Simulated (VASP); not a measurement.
# SrTiO3 (Pm-3m) in VASP: band structure with LDA

Aim: the band structure of SrTiO3 with LDA.

Everything below comes from runs of VASP 6.6.1. Logs are shortened: lines on timing, memory, paths and dates and some standing lists are left out, and cuts for length are marked.

## (1) The structure

The structure is cubic, space group Pm-3m (No. 221). Conventional cell: a = 3.860 Å, b = 3.860 Å, c = 3.860 Å, α = 90.00°, β = 90.00°, γ = 90.00°. Sr (site symmetry m-3m) has 12 O at 2.73 Å as nearest neighbours. Ti (site symmetry m-3m) is surrounded by 6 O at 1.93 Å. O (site symmetry 4/mmm) is surrounded by 2 Ti at 1.93 Å.

The cell was built by a generator and needn't be a form met in nature.

## (2) Band structure, LDA

The input, POSCAR:

```
SrTiO3                                  
1.0
    3.8601130293      0.0000000000     -0.0000000000
    0.0000000000      3.8601130293     -0.0000000000
    0.0000000000      0.0000000000      3.8601130293
  Sr              Ti              O             
     1     1     3
Direct
     0.0000000000000000    0.0000000000000000    0.0000000000000000
     0.5000000000000000    0.5000000000000000    0.5000000000000000
     0.5000000000000000    0.5000000000000000    0.0000000000000000
     0.0000000000000000    0.5000000000000000    0.5000000000000000
     0.5000000000000000    0.0000000000000000    0.5000000000000000
```

The input, INCAR.step1:

```
SYSTEM = SrTiO3
PREC = Accurate
ENCUT = 520
EDIFF = 1E-6
ISMEAR = 0
SIGMA = 0.02
LREAL = .FALSE.
LASPH = .TRUE.
NELM = 100
ALGO = Normal
ISIF = 2
LWAVE = .FALSE.
LCHARG = .TRUE.
LMAXMIX = 4
GGA = CA
NBANDS = 28
KPAR = 2
```

The input, KPOINTS.step1:

```
regular mesh
0
G
  8 8 8
  0 0 0
```

The input, INCAR.step2:

```
SYSTEM = SrTiO3
PREC = Accurate
ENCUT = 520
EDIFF = 1E-6
ISMEAR = 0
SIGMA = 0.05
LREAL = .FALSE.
LASPH = .TRUE.
NELM = 100
ALGO = Normal
ISIF = 2
LWAVE = .FALSE.
LCHARG = .FALSE.
LMAXMIX = 4
GGA = CA
NBANDS = 28
ICHARG = 11
KPAR = 2
```

The input, KPOINTS.step2:

```
path GXMGRX,MR
10
line-mode
reciprocal
 0.0000000000  0.0000000000  0.0000000000  G
 0.0000000000  0.5000000000  0.0000000000  X

 0.0000000000  0.5000000000  0.0000000000  X
 0.5000000000  0.5000000000  0.0000000000  M

 0.5000000000  0.5000000000  0.0000000000  M
 0.0000000000  0.0000000000  0.0000000000  G

 0.0000000000  0.0000000000  0.0000000000  G
 0.5000000000  0.5000000000  0.5000000000  R

 0.5000000000  0.5000000000  0.5000000000  R
 0.0000000000  0.5000000000  0.0000000000  X

 0.5000000000  0.5000000000  0.0000000000  M
 0.5000000000  0.5000000000  0.5000000000  R
```

Potentials or basis: VASP PAW LDA potentials, release 64 (Sr_sv, Ti_sv, O).

On the command line:

```
$ cat potpaw_LDA.64/Sr_sv/POTCAR potpaw_LDA.64/Ti_sv/POTCAR potpaw_LDA.64/O/POTCAR > POTCAR
$ cp INCAR.step1 INCAR
$ cp KPOINTS.step1 KPOINTS
$ mpirun -np 2 vasp_std > vasp.out
$ cp INCAR.step2 INCAR
$ cp KPOINTS.step2 KPOINTS
$ mpirun -np 2 vasp_std > vasp.out
```

OUTCAR:

```text
SYSTEM = SrTiO3
   PREC = Accurate
   ENCUT = 520
   EDIFF = 1E-6
   ISMEAR = 0
   LREAL = .FALSE.
   LASPH = .TRUE.
   NELM = 100
   ISIF = 2
   GGA = CA
   ICHARG = 11

 ion  position               nearest neighbor table
   1  0.000  0.000  0.000-   3 2.73   4 2.73   5 2.73   4 2.73   5 2.73   3 2.73   4 2.73   4 2.73
                             3 2.73   5 2.73   5 2.73   3 2.73   2 3.34   2 3.34   2 3.34   2 3.34
   2  0.500  0.500  0.500-   3 1.93   4 1.93   5 1.93   3 1.93   5 1.93   4 1.93   1 3.34   1 3.34
                             1 3.34   1 3.34   1 3.34   1 3.34   1 3.34   1 3.34
   3  0.500  0.500  0.000-   2 1.93   2 1.93   1 2.73   1 2.73   1 2.73   1 2.73
   4  0.000  0.500  0.500-   2 1.93   2 1.93   1 2.73   1 2.73   1 2.73   1 2.73
   5  0.500  0.000  0.500-   2 1.93   2 1.93   1 2.73   1 2.73   1 2.73   1 2.73

  LATTYP: Found a simple cubic cell.
 ALAT       =     3.8601130293

  Lattice vectors:

 A1 = (   3.8601130293,   0.0000000000,   0.0000000000)
 A2 = (   0.0000000000,   3.8601130293,   0.0000000000)
 A3 = (   0.0000000000,   0.0000000000,   3.8601130293)

Analysis of symmetry for initial positions (statically):
=====================================================================
 Subroutine PRICEL returns:
 Original cell was already a primitive cell.

 Routine SETGRP: Setting up the symmetry group for a
 simple cubic supercell.

 Subroutine GETGRP returns: Found 48 space group operations
 (whereof 48 operations were pure point group operations)
 out of a pool of 48 trial point group operations.

The static configuration has the point symmetry O_h .

Analysis of symmetry for dynamics (positions and initial velocities):
=====================================================================
 Subroutine PRICEL returns:
 Original cell was already a primitive cell.

 Routine SETGRP: Setting up the symmetry group for a
 simple cubic supercell.

 Subroutine GETGRP returns: Found 48 space group operations
 (whereof 48 operations were pure point group operations)
 out of a pool of 48 trial point group operations.

The dynamic configuration has the point symmetry O_h .

 Subroutine INISYM returns: Found 48 space group operations
 (whereof 48 operations are pure point group operations),
 and found     1 'primitive' translations

----------------------------------------------------------------------------------------

                                     Primitive cell

  volume of cell :      57.5175

  direct lattice vectors                    reciprocal lattice vectors
     3.860113029  0.000000000  0.000000000     0.259059772  0.000000000  0.000000000
     0.000000000  3.860113029  0.000000000     0.000000000  0.259059772  0.000000000
     0.000000000  0.000000000  3.860113029     0.000000000  0.000000000  0.259059772

  length of vectors
     3.860113029  3.860113029  3.860113029     0.259059772  0.259059772  0.259059772

  position of ions in fractional coordinates (direct lattice)
     0.000000000  0.000000000  0.000000000
     0.500000000  0.500000000  0.500000000
     0.500000000  0.500000000  0.000000000
     0.000000000  0.500000000  0.500000000
     0.500000000  0.000000000  0.500000000

  ion indices of the primitive-cell ions
   primitive index   ion index
                 1           1
                 2           2
                 3           3
                 4           4
                 5           5

----------------------------------------------------------------------------------------

 KPOINTS: path GXMGRX,MR

Interpolating k-points between supplied coordinates.

 Line segments in fractional coordinates (reciprocal lattice):
    0.000000  0.000000  0.000000  ...  0.000000  0.500000  0.000000
    0.000000  0.500000  0.000000  ...  0.500000  0.500000  0.000000
    0.500000  0.500000  0.000000  ...  0.000000  0.000000  0.000000
    0.000000  0.000000  0.000000  ...  0.500000  0.500000  0.500000
    0.500000  0.500000  0.500000  ...  0.000000  0.500000  0.000000
    0.500000  0.500000  0.000000  ...  0.500000  0.500000  0.500000

 Generated    10 points on each line segment, for a total of     60 k-points:

 Following reciprocal coordinates:
            Coordinates               Weight
  0.000000  0.000000  0.000000      0.016667
  0.000000  0.055556  0.000000      0.016667
  0.000000  0.111111  0.000000      0.016667
  0.000000  0.166667  0.000000      0.016667
  0.000000  0.222222  0.000000      0.016667
  0.000000  0.277778  0.000000      0.016667
[... 16 lines left out ...]
  0.388889  0.388889  0.000000      0.016667
  0.333333  0.333333  0.000000      0.016667
 [... further k-points ...]
   k-points           NKPTS =     60   k-points in BZ     NKDIM =     60   number of bands    NBANDS=     28
   number of dos      NEDOS =    301   number of ions     NIONS =      5
   total plane-waves  NPLWV =  27000
   dimension x,y,z NGX =    30 NGY =   30 NGZ =   30
   dimension x,y,z NGXF=    60 NGYF=   60 NGZF=   60
   ions per type =               1   1   3
   NGX,Y,Z   is equivalent  to a cutoff of  12.92, 12.92, 12.92 a.u.
   NGXF,Y,Z  is equivalent  to a cutoff of  25.84, 25.84, 25.84 a.u.
 SYSTEM =  SrTiO3
   PREC   = accura    normal or accurate (medium, high low for compatibility)
   ISTART =      0    job   : 0-new  1-cont  2-samecut
   ICHARG =     11    charge: 1-file 2-atom 10-const
   ISPIN  =      1    spin polarized calculation?
   LNONCOLLINEAR =      F non collinear calculations
   LSORBIT =      F    spin-orbit coupling
   LASPH  =      T    aspherical Exc in radial PAW
   ENCUT  =  520.0 eV  38.22 Ry    6.18 a.u.   7.18  7.18  7.18*2*pi/ulx,y,z
   NELM   =    100;   NELMIN=  2; NELMDL=  0     # of ELM steps
   EDIFF  = 0.1E-05   stopping-criterion for ELM
   LREAL  =      F    real-space projection
   EDIFFG = 0.1E-04   stopping-criterion for IOM
   NSW    =      0    number of steps for IOM
   IBRION =     -1    ionic relax: 0-MD 1-quasi-New 2-CG
   NFREE  =      0    steps in history (QN), initial steepest desc. (CG)
   ISIF   =      2    stress and relaxation
   ISYM   =      2    0-nonsym 1-usesym 2-fastsym
   POTIM  = 0.5000    time-step for ionic-motion
   TEBEG  =    0.0;   TEEND  =   0.0 temperature during run
   PSTRESS=    0.0 pullay stress
   NELECT =      40.0000    total number of electrons
   NUPDOWN=      -1.0000    fix difference up-down
   EMIN   =  10.00;   EMAX   =-10.00  energy-range for DOS
   EFERMI =   0.00;   METHOD = LEGACY
   ISMEAR =     0;   SIGMA  =   0.05  broadening in eV -4-tet -1-fermi 0-gaus
   EFERMI_NEDOS =   21; number of points for ismear=-14 and -15
   IALGO  =     38    algorithm
   IMIX   =      4    mixing-type and parameters
     AMIX     =   0.40;   BMIX     =  1.00
     AMIX_MAG =   1.60;   BMIX_MAG =  1.00
  volume/ion in A,a.u.               =      11.50        77.63
  Fermi-wavevector in a.u.,A,eV,Ry     =   1.450423  2.740903 28.622959  2.103728
  Thomas-Fermi vector in A             =   2.568037
   LORBIT       =      0    0 simple, 1 ext, 2 COOP (PROOUT), +10 PAW based schemes
   GGA     = CA    functional components
   LHFCALC =     F    Hartree Fock is set to
   AEXX    =    0.0000 exact exchange contribution
   IVDW    =     0    specifies the selected vdW correction
   LEPSILON=     F    determine dielectric tensor
   LRPA    =     F    only Hartree local field effects (RPA)
 non-spin polarized calculation
 Gauss-broadening in eV      SIGMA  =   0.05
  energy-cutoff  :      520.00
  volume of cell :       57.52
 maximum number of plane-waves:      1596
 NGX is ok and might be reduce to    30

 number of electron      40.0000028 magnetization

 Free energy of the ion-electron system (eV)
  ---------------------------------------------------
  ext. energy  EPLUGINS =         0.00000000
  ---------------------------------------------------
  free energy    TOTEN  =       -42.71989929 eV

  energy without entropy =      -42.71989929  energy(sigma->0) =      -42.71989929

 E-fermi :   4.5086     XC(G=0): -11.9769

 val. band max:        4.1710319678   @ k =   0.5000   0.5000   0.5000
 cond. band min:       5.9792261401   @ k =   0.0000   0.0000   0.0000
 fundamental gap:      1.8081941723
 Fermi energy:         4.5085697426

 k-point     1 :       0.0000    0.0000    0.0000
  band No.  band energies     occupation
      1     -51.4155      2.00000
      2     -28.2227      2.00000
      3     -28.0927      2.00000
      4     -28.0927      2.00000
      5     -28.0927      2.00000
      6     -13.0871      2.00000
[... 20 lines left out ...]
     27       9.4311      0.00000
     28      10.4751      0.00000

 k-point     2 :       0.0000    0.0556    0.0000
  band No.  band energies     occupation
      1     -51.4155      2.00000
      2     -28.2263      2.00000
      3     -28.0926      2.00000
      4     -28.0926      2.00000
      5     -28.0908      2.00000
      6     -13.0884      2.00000
[... 20 lines left out ...]
     27       9.4904      0.00000
     28      10.5520      0.00000

 k-point     3 :       0.0000    0.1111    0.0000
  band No.  band energies     occupation
      1     -51.4153      2.00000
      2     -28.2363      2.00000
      3     -28.0922      2.00000
      4     -28.0922      2.00000
      5     -28.0857      2.00000
      6     -13.0968      2.00000
[... 20 lines left out ...]
     27       9.6625      0.00000
     28      10.7777      0.00000

 k-point     4 :       0.0000    0.1667    0.0000
  band No.  band energies     occupation
      1     -51.4150      2.00000
      2     -28.2508      2.00000
      3     -28.0917      2.00000
      4     -28.0917      2.00000
      5     -28.0786      2.00000
      6     -13.1208      2.00000
[... 578 lines left out ...]
     27      12.8513      0.00000
     28      13.8551      0.00000

 k-point    23 :       0.3889    0.3889    0.0000
  band No.  band energies     occupation
      1     -51.4120      2.00000
      2     -28.2337      2.00000
      3     -28.1665      2.00000
      4     -28.1067      2.00000
      5     -28.0861      2.00000
      6     -12.7265      2.00000
[... 20 lines left out ...]
     27      12.5109      0.00000
     28      13.4749      0.00000

 k-point    24 :       0.3333    0.3333    0.0000
  band No.  band energies     occupation
      1     -51.4125      2.00000
      2     -28.2544      2.00000
      3     -28.1555      2.00000
      4     -28.0871      2.00000
      5     -28.0815      2.00000
      6     -12.8853      2.00000
[... 20 lines left out ...]
     27      12.5811      0.00000
     28      12.6292      0.00000

 [... further k-points ...]

------------------------ aborting loop because EDIFF is reached ----------------------------------------

  FORCE on cell =-STRESS in cart. coord.  units (eV):
  Direction    XX          YY          ZZ          XY          YZ          ZX
  --------------------------------------------------------------------------------------
  -------------------------------------------------------------------------------------
  Total        5.4711873      5.4711873      5.4711873      0.0000000      0.0000000      0.0000000
  in kB      152.4025030    152.4025030    152.4025030      0.0000000      0.0000000      0.0000000
  external PRESSURE =     152.4025030 kB  Pullay stress =       0.0000000 kB

 VOLUME and BASIS-vectors are now :
 -----------------------------------------------------------------------------
  energy-cutoff  :      520.00
  volume of cell :       57.52
      direct lattice vectors                 reciprocal lattice vectors
     3.860113029  0.000000000  0.000000000     0.259059772  0.000000000  0.000000000
     0.000000000  3.860113029  0.000000000     0.000000000  0.259059772  0.000000000
     0.000000000  0.000000000  3.860113029     0.000000000  0.000000000  0.259059772

 POSITION                                       TOTAL-FORCE (eV/Angst)
 -----------------------------------------------------------------------------------
      0.00000      0.00000      0.00000         0.000000      0.000000      0.000000
      1.93006      1.93006      1.93006         0.000000      0.000000      0.000000
      1.93006      1.93006      0.00000         0.000000      0.000000      0.000000
      0.00000      1.93006      1.93006         0.000000      0.000000      0.000000
      1.93006      0.00000      1.93006         0.000000      0.000000      0.000000
 -----------------------------------------------------------------------------------
    total drift:                                0.000000      0.000000     -0.000000

  FREE ENERGIE OF THE ION-ELECTRON SYSTEM (eV)
  ---------------------------------------------------
  free  energy   TOTEN  =       -42.7198992933 eV

  energy  without entropy=      -42.7198992933  energy(sigma->0) =      -42.71989929
```

It took 31 s on 2 MPI ranks of Intel Xeon 6975P-C (Granite Rapids), shared host; peak memory 0.2 GiB.

What came out:

| Quantity | Value |
| --- | --- |
| Band gap on the k mesh | 1.81 eV, indirect (least direct gap 2.14 eV) |
| Band gap along the path | 1.81 eV, indirect (least direct gap 2.14 eV) |

Levels at the corners of the path, in eV from the valence-band top:
```
point  band 16  band 17  band 18  band 19  band 20  band 21  band 22  band 23  band 24  band 25
    Γ    -1.25    -1.25    -0.34    -0.34    -0.34     1.81     1.81     1.81     4.57     4.57
    X    -2.49    -2.49    -2.16    -0.73    -0.73     2.00     3.92     3.92     4.61     6.91
    X    -2.49    -2.49    -2.16    -0.73    -0.73     2.00     3.92     3.92     4.61     6.91
    M    -3.06    -1.71    -1.62    -1.62    -0.10     3.93     3.93     4.39     5.64     7.99
    M    -3.06    -1.71    -1.62    -1.62    -0.10     3.93     3.93     4.39     5.64     7.99
    Γ    -1.25    -1.25    -0.34    -0.34    -0.34     1.81     1.81     1.81     4.57     4.57
    Γ    -1.25    -1.25    -0.34    -0.34    -0.34     1.81     1.81     1.81     4.57     4.57
    R    -3.88    -3.88     0.00     0.00     0.00     4.65     4.65     4.65     6.98     6.98
    R    -3.88    -3.88     0.00     0.00     0.00     4.65     4.65     4.65     6.98     6.98
    X    -2.49    -2.49    -2.16    -0.73    -0.73     2.00     3.92     3.92     4.61     6.91
    M    -3.06    -1.71    -1.62    -1.62    -0.10     3.93     3.93     4.39     5.64     7.99
    R    -3.88    -3.88     0.00     0.00     0.00     4.65     4.65     4.65     6.98     6.98
```

Caveat: the log is that of the step along the path at fixed density, whose energy, stress, charges and moments have no meaning. Expect the measured gap to be larger: semilocal functionals such as LDA lack the derivative discontinuity.
